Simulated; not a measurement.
Computed with DFT PBE, scalar-relativistic, plane waves, PAW. Cutoff 420 eV, Γ-centred meshes of about 0.25 Å⁻¹ or finer for metals and 0.3 Å⁻¹ for insulators (2π included), Gaussian smearing. No spin polarisation.

This relaxed AlC cell comes from a structure search over trial cells.

```yaml
crystal:
  lattice:
    - [2.56401, 0.00000, 0.00000]
    - [-1.28200, 2.22050, 0.00000]
    - [0.00000, 0.00000, 10.87068]
  atoms:
    - { symbol: Al, position: [0.33333, 0.66667, 0.38576] }
    - { symbol: Al, position: [0.66667, 0.33333, 0.61424] }
    - { symbol: C, position: [0.33333, 0.66667, 0.00000] }
    - { symbol: C, position: [0.66667, 0.33333, 0.00000] }
```

Wave vectors count in units of this cell's reciprocal vectors.

Q: Is it a true minimum?

A: No. The phonons on a 3×3×1 q mesh of the computed 4-atom cell go imaginary, to 60i cm⁻¹ at q = (0.00, 0.33, 0.00). (Phonon run: 18×18×4 k mesh, Gaussian smearing of 0.10 eV.) With atoms moved at random and symmetry off, it falls by 86 meV/atom into P1 (No. 1). Conventional cell: a = 2.543 Å, b = 6.512 Å, c = 12.426 Å, α = 86.7°, β = 87.9°, γ = 78.9°. Al on its first site has 2 Al at 2.54 Å and 5 Al at 2.79–2.84 Å; around Al on its second site lie 2 Al at 2.54 Å and 9 Al at 2.74–2.93 Å; around Al on its third site lie 2 Al at 2.54 Å and 7 Al at 2.74–2.93 Å; C on its first site has 3 C at 1.43–1.45 Å; 8 more sites not described.

```cif
data_structure
_symmetry_space_group_name_H-M 'P1'
_symmetry_Int_Tables_number 1
_cell_length_a 2.5429
_cell_length_b 6.5117
_cell_length_c 12.4259
_cell_angle_alpha 86.652
_cell_angle_beta 87.869
_cell_angle_gamma 78.854
_cell_volume 201.46
loop_
_atom_site_label
_atom_site_type_symbol
_atom_site_symmetry_multiplicity
_atom_site_Wyckoff_symbol
_atom_site_fract_x
_atom_site_fract_y
_atom_site_fract_z
_atom_site_occupancy
Al1 Al 1 a 0.35369 0.75134 0.68221 1
Al2 Al 1 a 0.01568 0.48480 0.54127 1
Al3 Al 1 a 0.68159 0.12303 0.61266 1
Al4 Al 1 a 0.34369 0.85670 0.45725 1
Al5 Al 1 a 0.00568 0.59016 0.31630 1
Al6 Al 1 a 0.67783 0.21847 0.38585 1
C1 C 1 a 0.09773 0.77427 0.00080 1
C2 C 1 a 0.76448 0.44080 0.00068 1
C3 C 1 a 0.43109 0.10757 0.00074 1
C4 C 1 a 0.54280 0.88437 0.00080 1
C5 C 1 a 0.20955 0.55089 0.00073 1
C6 C 1 a 0.87619 0.21759 0.00071 1
```

Weakly bound directions are ill-defined at this level, which has no dispersion term. Phonons of metals hang on the k mesh and the smearing.

Wall time of the runs, where recorded: PBE phonon run, 2.3 min on 3 threads; PBE cell relaxation (2 runs, 4 to 12 atoms), 14 s to 4.3 min each on 1 to 4 threads. They ran on Arm Neoverse V1. Launch command of the longest: `dft run input.yaml --threads 4 --pin off --max-ram 10240MiB --backend cpu --events-out ev --progress --plain --runs-dir out`. This isn't a like-for-like benchmark. The hosts were shared with other jobs. The program was a development build.
